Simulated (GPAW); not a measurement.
A run of GPAW 26.7.0:

The input run.py:

```python
import numpy as np
from ase import Atoms
from gpaw import PW
from gpaw.dft import DFT
from gpaw.hubbard import aoom

atoms = Atoms(['Tb', 'Tb', 'Te', 'Te'],
              cell=[[0.0, 6.7588664, 6.7588664],
                    [3.3794332, 0.0, 3.3794332],
                    [3.3794332, 3.3794332, 0.0]],
              scaled_positions=[[0.0, 0.0, 0.0],
                                [0.5, 0.0, 0.0],
                                [0.125, 0.25, 0.25],
                                [0.625, 0.25, 0.25]],
              pbc=True)
atoms.set_initial_magnetic_moments([6.0, -6.0, 0.0, 0.0])

dft = DFT(atoms,
          mode=PW(600),
          xc='PBE',
          kpts={'size': (5, 5, 5), 'gamma': True},
          occupations={'name': 'methfessel-paxton', 'order': 0, 'width': 0.05},
          setups={'Tb': ':f,6.0'},
          nbands=52,
          convergence={'density': 1e-05, 'energy': 1e-05},
          maxiter=120,
          txt='gpaw.txt')
print(f'Energy: {dft.calculate_energy():.6f} eV')
print('Forces (eV/A):')
print(dft.calculate_forces().round(4))
print('Stress (eV/A^3):', dft.calculate_stress().round(6))
print('Moments:', dft.magmoms()[1][:, 2].round(3))
dft.write_converged()
dft.write_gpw_file('gs.gpw')
for a, l in {0: 3, 1: 3}.items():
    setup = dft.setups[a]
    for s, D_ii in enumerate(dft.density.D_asii[a]):
        n_mm = aoom(D_ii, l, setup.l_j, setup.n_j, setup.N0_q)[0]
        print(f'atom {a} spin {s} trace {n_mm.trace():.4f} eigenvalues', *np.linalg.eigvalsh(n_mm).round(3))
        np.savetxt(f'occupation-{a}-{s}.dat', n_mm, fmt='%8.4f')
```

Potentials or basis: GPAW PAW data sets (gpaw-data 1.2.1), pw.

Launch:

```sh
$ OMP_NUM_THREADS=1 python run.py
```

Hardware: 1 thread of Arm Neoverse V1 (shared host).

Problem. How long does it take, and how much memory?

Solution. Run time: 19 min on 1 thread of Arm Neoverse V1 (shared host), peak memory 0.64 GiB. Counts: scf iterations 27, plane waves 5200, bands 52, k points 39.
